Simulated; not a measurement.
Zn₂SeS polymorphs, one row open

Computed with DFT PBE, scalar-relativistic, plane waves, PAW. All cells share a 420 eV cutoff and Γ-centred k meshes spaced at most about 0.3 Å⁻¹ (about 0.25 or finer for metals, 2π included). No spin polarisation.

All energies are static (0 K, no zero-point motion). Rows are sorted by volume; energies count from the lowest form computed. Coordination counts S or Se atoms around Zn (for each partner element, those within 1.25 times its shortest distance or 1.15 times the sum of covalent radii, where it is the nearest in units of that sum or under 1.3). The table shows 5 of 9 forms computed.

| row | form | source | atoms | coordination | V (Å³/atom) | gap on mesh (eV) | ΔE (meV/atom) |
| --- | --- | --- | --- | --- | --- | --- | --- |
| 1 | I-42d | invented | 8 | Zn 4 | 21.8 | 1.54 | 0 |
| 2 | P3m1 | invented | 8 | Zn 4 | 21.8 | 1.34 | 8 |
| 3 | Immm | invented | 4 | Zn 4 | 27.0 | 0 | ? |
| 4 | P3m1 | invented | 4 | Zn 3 | 35.9 | 1.59 | 245 |
| 5 | Cmmm | invented | 4 | Zn 3 | 37.8 | 0 | 664 |

The cell of row 3:

Space group Immm (No. 71). a = 3.483 Å, b = 6.977 Å, c = 8.878 Å, α = 90.00°, β = 90.00°, γ = 90.00°
| atom | site | symmetry | x | y | z |
| --- | --- | --- | --- | --- | --- |
| Zn | 4g | m2m | 0.0000 | 0.2632 | 0.0000 |
| Se | 2b | mmm | 0.5000 | 0.0000 | 0.0000 |
| S | 2c | mmm | 0.5000 | 0.5000 | 0.0000 |

Problem. How far above the lowest form does the open row lie?

Solution. 0.54 eV/atom, which puts it above row 4 and below row 5. Counting S or Se atoms around Zn, row 3 and the lowest form (row 1) both have Zn 4.

An observed structure of this formula, if there is one, may be missing.

Weakly bound directions are ill-defined at this level, which has no dispersion term (P3m1 at 35.9 Å³/atom, Immm, Cmmm), and this can change margins and order among such cells. Kohn–Sham gaps at this level usually fall short of measured ones. The zero gap of Immm, Cmmm may come from the functional, which often closes small gaps. Cells relaxed within their symmetry can be saddle points. Some types were kept out of the candidates beforehand, so the set may lack a known form.
